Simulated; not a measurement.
# Migration: Ag started in the widest void in zincblende MgS, 65 atoms, charge +1

Method: DFT, PBEsol, PAW, plane waves.

Command:

```sh
dft run in.yaml --threads 8 --pin off --max-ram 118750MiB --runs-dir r --events-out ev --progress --plain --backend cuda --devices 0,
```

The input less its lattice and atoms:

```yaml
crystal:
  symmetry: { detect: false }
kpoints:
  mp_grid: { grid: [1, 1, 1], shift: [0.25, 0.25, 0.25] }
hamiltonian:
  xc: pbesol
total_charge: 1
scf:
  occupations: { method: fermi_dirac, width: 0.01 }
neb:
  images: 5
  f_tol: 0.06
  max_iterations: 90
  relax_end_points: true
```

First end, relaxed:

```
Mg S Ag
1.0
    11.30307    0.00000    0.00000
     0.00000   11.30307    0.00000
     0.00000    0.00000   11.30307
Mg S Ag
32 32 1
Direct
  0.00042 0.99994 0.99968
  0.99773 0.99740 0.49848
  0.99771 0.49871 0.99712
  0.00096 0.50059 0.50024
  0.49913 0.99744 0.99715
  0.50101 0.00057 0.50032
  0.50095 0.50055 0.00028
  0.51291 0.51258 0.51222
  0.24976 0.24943 0.00016
  0.23837 0.23804 0.51172
  0.25150 0.75251 0.99711
  0.24995 0.74954 0.50023
  0.75290 0.25104 0.99711
  0.74996 0.24952 0.50027
  0.75035 0.74991 0.99979
  0.75311 0.75277 0.49860
  0.24973 0.00043 0.24907
  0.25153 0.99750 0.75222
  0.23825 0.51214 0.23758
  0.24992 0.50053 0.74931
  0.75290 0.99743 0.25075
  0.75034 0.00006 0.74975
  0.74989 0.50055 0.24923
  0.75313 0.49888 0.75243
  0.00077 0.24938 0.24906
  0.99781 0.25108 0.75222
  0.99776 0.75256 0.25083
  0.00053 0.74993 0.74964
  0.51244 0.23792 0.23768
  0.50101 0.24958 0.74927
  0.50098 0.74959 0.24915
  0.49929 0.75273 0.75249
  0.12551 0.12513 0.12483
  0.11796 0.11758 0.63203
  0.11783 0.63247 0.11718
  0.12574 0.62491 0.62458
  0.63274 0.11756 0.11728
  0.62536 0.12525 0.62467
  0.62532 0.62493 0.12498
  0.63331 0.63295 0.63262
  0.37527 0.37505 0.12907
  0.37561 0.37521 0.62044
  0.37537 0.87499 0.12574
  0.37550 0.87511 0.62377
  0.87534 0.37502 0.12578
  0.87553 0.37511 0.62372
  0.87544 0.87504 0.12416
  0.87553 0.87513 0.62548
  0.37532 0.12929 0.37476
  0.37543 0.12611 0.87468
  0.37559 0.62077 0.37483
  0.37547 0.62406 0.87482
  0.87537 0.12602 0.37473
  0.87549 0.12444 0.87474
  0.87548 0.62409 0.37484
  0.87559 0.62576 0.87481
  0.12968 0.37498 0.37462
  0.12639 0.37503 0.87468
  0.12641 0.87500 0.37478
  0.12491 0.87506 0.87468
  0.62111 0.37519 0.37500
  0.62449 0.37514 0.87481
  0.62447 0.87512 0.37482
  0.62608 0.87515 0.87490
  0.37578 0.37543 0.37488
```

The last end differs by the jump below and was relaxed too.

Atom 65 (Ag) jumps. The converged band:

```csv
image,path length (Å),energy (eV),x of the mover (Å),y (Å),z (Å)
0,0.00,0.000,4.247,4.244,4.237
1,0.54,0.071,4.478,4.474,4.005
2,1.07,0.149,4.760,4.755,3.720
3,1.52,0.075,5.007,5.003,3.470
4,1.96,-0.124,5.252,5.248,3.222
5,2.41,-0.353,5.487,5.482,2.984
6,2.85,-0.434,5.652,5.648,2.818
```

Highest image (2):

```xyz
65
Lattice="11.3031 0.0000 0.0000 0.0000 11.3031 0.0000 0.0000 0.0000 11.3031" Properties=species:S:1:pos:R:3 pbc="T T T"
Mg   11.2934   11.2891   11.2899
Mg    0.0296    0.0254    5.6485
Mg   11.2691    5.6385   11.2634
Mg   11.2885    5.6427    5.6580
Mg    5.6427   11.2649   11.2634
Mg    5.6470   11.2842    5.6581
Mg    5.6522    5.6479   11.2890
Mg    5.7899    5.7856    5.9070
Mg    2.7538    2.7496   11.2908
Mg    2.8624    2.8582    5.6173
Mg    2.8399    8.5315   11.2456
Mg    2.7554    8.4844    5.7230
Mg    8.5357    2.8357   11.2456
Mg    8.4887    2.7512    5.7230
Mg    8.4567    8.4524    0.0217
Mg    8.5382    8.5339    5.6389
Mg    2.8203   11.2840    2.8294
Mg    2.8280    0.0241    8.4495
Mg    2.5738    5.7805    2.6939
Mg    2.8216    5.6439    8.4922
Mg    8.5173   11.2650    2.8349
Mg    8.4914   11.2909    8.4865
Mg    8.4946    5.6505    2.8253
Mg    8.5185    5.6393    8.5145
Mg   11.2883    2.8161    2.8294
Mg    0.0283    2.8237    8.4496
Mg   11.2693    8.5130    2.8349
Mg   11.2952    8.4871    8.4865
Mg    5.7848    2.5694    2.6940
Mg    5.6482    2.8174    8.4921
Mg    5.6547    8.4903    2.8253
Mg    5.6436    8.5143    8.5145
S     1.3831    1.3789    1.4404
S     1.4598    1.4556    7.0202
S     1.3151    7.1815    1.2927
S     1.3841    7.0333    7.0950
S     7.1857    1.3108    1.2927
S     7.0375    1.3798    7.0950
S     7.0362    7.0319    1.4427
S     7.1913    7.1870    7.1688
S     4.2004    4.1962    1.3837
S     4.2734    4.2692    7.0606
S     4.2423    9.8897    1.4143
S     4.2319    9.8793    7.0649
S     9.8940    4.2381    1.4143
S     9.8836    4.2276    7.0649
S     9.8828    9.8786    1.3958
S     9.9307    9.9264    7.0621
S     4.2701    1.4129    4.2084
S     4.2324    1.4113    9.8970
S     4.2073    7.0926    4.2799
S     4.2421    7.0602    9.8891
S     9.8840    1.4116    4.2470
S     9.9284    1.4135    9.8543
S     9.8951    7.0608    4.2386
S     9.8845    7.0812    9.8999
S     1.4172    4.2659    4.2083
S     1.4155    4.2281    9.8971
S     1.4158    9.8797    4.2470
S     1.4178    9.9242    9.8543
S     7.0969    4.2031    4.2800
S     7.0644    4.2379    9.8891
S     7.0651    9.8908    4.2386
S     7.0854    9.8802    9.8999
Ag    4.7598    4.7554    3.7200
```

Question: What are the barriers forward and back?

Answer: 0.149 eV forward and 0.583 eV back, at the single k point (¼, ¼, ¼) without its symmetry partners and without charge corrections. The two differ because the ends are different sites or relaxed into different distortions; from the lower end the barrier is the larger one. The one k point singles out an axis, so the ends can be distorted along it and jumps that symmetry makes equal can differ. The highest image climbed; that it is a first-order saddle isn't proved.

Time: 30 s of wall time on one NVIDIA GB300 with 8 processor threads, on a host shared with other runs; peak host memory 2.9 GiB.
